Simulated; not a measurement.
Method: PBE, collinear spin; PAW, plane waves to 420 eV, 6×6×6 Γ-centred mesh, fermi-dirac occupations (width 0.0263 eV), atoms fixed.

Computed maps in the lattice plane spanned by b (left to right, 3.83 Å, 12 points from zero) and c (bottom to top, 3.83 Å, 12 points from zero), 90° apart, at height 0.000 along a. The fields are smooth PAW ones with compensation charges, not the true ones near nuclei.

Valence density. Digits on a logarithmic scale: 0 up to 0.03 e/Å³, each further digit a factor of 1.6, 9 from 1.3 e/Å³ up:
```
999689998699
997568986579
765445554456
986422222468
998520002589
999520002599
998520002589
986422222468
765445554456
997568986579
999689998699
999799999799
```

Spin density. Ten even steps from '0' (-0.14 e/Å³) to '9' (4.78 e/Å³):
```
531000000013
010000000001
000000000000
000000000000
000000000000
000000000000
000000000000
000000000000
000000000000
010000000001
531000000013
950000000005
```

Problem. The cell is CrF₃. Which atoms lie within 0.2 Å of this plane, and where (fractions of b and c)?

Solution. Cr at (0.00, 0.00), F at (0.50, 0.00), F at (0.00, 0.50). The whole cell:
```
CELL_PARAMETERS angstrom
3.82522 0.00000 0.00000
0.00000 3.82522 0.00000
0.00000 0.00000 3.82522
ATOMIC_POSITIONS crystal
Cr 0.00000 0.00000 0.00000
F 0.50000 0.00000 0.00000
F 0.00000 0.50000 0.00000
F 0.00000 0.00000 0.50000
```

Magnetic state (reached from a saved solution, and it need not be the lowest): Cr1 up.

Origin: a known structure type with other elements, at an estimated volume, so it need not be a known compound.

Cost: the run behind this (4 atoms in its input) took 23 s of wall time on one thread (processor not recorded). The program was a development build.
